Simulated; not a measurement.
An input:

```yaml
crystal:
  lattice:
    - [5.0603095187, 0.0, 0.0]
    - [-2.5301547593, 4.3823565942, 0.0]
    - [0.0, 0.0, 2.9686190873]
  atoms:
    - { symbol: Li, position: [0.0, 0.0, 0.0] }
    - { symbol: Li, position: [0.3333333333, 0.6666666667, 0.5] }
    - { symbol: Li, position: [0.6666666667, 0.3333333333, 0.5] }
hamiltonian:
  xc: rpbe
  pseudopotentials:
    kind: paw
    paw:
      Li: "pseudopotentials/Li.paw"
basis:
  ecutwfc: 420
  fft_grid_basis: typed
kpoints:
  mp_grid: { grid: [8, 8, 12], shift: [0, 0, 0] }
magnetization:
  spin_polarized: false
scf:
  occupations: { method: fermi_dirac, width: 0.1 }
  lower_state_search: "off"
output:
  stress: true
```

and its output:

```
Engine: dft, aarch64-unknown-linux-gnu
Pseudopotentials: kind: paw
Pseudopotential: Li, paw, valence charge 3, recommended cutoff 420 eV (normal) 
Functional definition: RPBE
  parameter kappa = 0.804
  parameter beta = 0.06672455060314922
  exchange = rpbe_x(kappa = kappa, mu = beta*pi^2/3)
  correlation = pbe_c(beta = beta)
Crystal: 3 atoms, lattice volume = 65.832 Å³
Basis set: ecut = 420 eV, 1263 PW (Γ)
Bands: 9, of which v1, the nominal top of the filled ones, is band 5 counted from 1 (4 counted from 0)
Symmetry: 24 space group operations
Space group: P6/mmm (ITA 191), of the structure as read, at distance tolerance 4.0e-5 Å
k-points: 70 of 768
Non-local potential: Li, projectors of the file, l = 0: 3, l = 1: 2, l = 2: 1
PAW form: soft (Blöchl's): semilocal exchange-correlation on the pseudo side does not see the compensation charge
PAW one-centre angular grid: Li, 110 points (default); XC on 64 Gauss nodes
Initial density: superposition of atomic densities (neutral atoms: chi_scale 0, normalization atom), corrected by the library's trained network
Initial wavefunctions: pseudopotential atomic-orbital guess
Functional: x = rpbe, c = pbe(β = 0.06672455060314922)
SCF iter   1: F=—  HF=-616.303133 eV  |F-HF|=—  |Δ(HF+E_count)|=         —  Δρ=1.38e-3  dr2=1.45e-3  ethr=1.77e-3  ⟨swp⟩=4.1  Hψ=3737  notcnv=0
SCF iter   2: F=—  HF=-616.302116 eV  |F-HF|=—  |Δ(HF+E_count)|=   1.02e-3  Δρ=7.76e-4  dr2=6.66e-4  ethr=1.61e-5  ⟨swp⟩=1.9  Hψ=1376  notcnv=0
SCF iter   3: F=—  HF=-616.301899 eV  |F-HF|=—  |Δ(HF+E_count)|=   2.18e-4  Δρ=7.52e-5  dr2=7.68e-6  ethr=7.40e-6  ⟨swp⟩=2.4  Hψ=942  notcnv=0
SCF iter   4: F=—  HF=-616.301898 eV  |F-HF|=—  |Δ(HF+E_count)|=   9.25e-7  Δρ=2.53e-5  dr2=7.88e-7  ethr=8.53e-8  ⟨swp⟩=1.8  Hψ=722  notcnv=0
iter 5 did not close the SCF: its close was put off for the readings that it lacked (scf_convergence_deferred on its scf_iter line)
SCF iter   5: F=-616.301898 eV  HF=-616.301898 eV  |F-HF|=3.07e-9  |Δ(HF+E_count)|=   8.04e-8  Δρ=3.17e-6  dr2=1.02e-8  ethr=8.76e-9  ⟨swp⟩=1.1  Hψ=640  notcnv=0
SCF iter   6: F=-616.301898 eV  HF=-616.301898 eV  |F-HF|=4.70e-11  |Δ(HF+E_count)|=   3.79e-9  Δρ=2.57e-7  dr2=5.31e-11  ethr=1.14e-10  ⟨swp⟩=2.0  Hψ=1858  notcnv=0
SCF 1 converged in 6 iterations: F = -616.301898 eV  dr2 = 5.31e-11
SCF converged after 6 iterations
Free energy (F): -616.301898 eV
Harris-Foulkes:  -616.301898 eV  (|F-HF|=4.70e-11)
Internal energy: -616.252612 eV  (E = F + TS)
E sigma→0 (E₀):  -616.277255 eV
Entropy (-TS):   -0.049286 eV (-16.429 meV/atom)
Fermi energy:    0.839520 eV
--- Per-component energies (eV) ---
  E_band       = -277.501613
  E_kinetic    = 62.868804
  E_local      = -404.360608  (includes V_loc(G=0)·N_el)
  E_nonlocal   = -99.936922
  E_hartree    = 120.349770
  E_xc         = -30.162252
  E_vxc        = -38.509815  (∫ρ·V_xc dr)
  E_paw        = -64.774642  (= ΣΔE_a)
  E_vpaw       = -38.262662  (= ΣTr[D̂ρ^β])
  E_aug_tail   = 0.000044  (compensation charges beyond the density's cutoff)
  E_ewald      = -200.236805
  E_smearing   = -0.049286  (= −TS)
  E_closure    = 0.000000  (closes the sum)
  Σ components = -616.301898   (vs F -616.301898, Δ=0.00e0)
--- Stress (GPa, compression-positive) ---
       -0.522651      -0.000000       0.000000
       -0.000000      -0.522651      -0.000000
        0.000000      -0.000000      -0.360105
  P = ⅓ Tr σ = -0.4685 GPa (-4.685 kbar)
```

Time and hardware: the RPBE equation of state behind this (3 atoms in its input) needed 1.1 s of wall time on 2 threads (processor not recorded). The program was a development build.
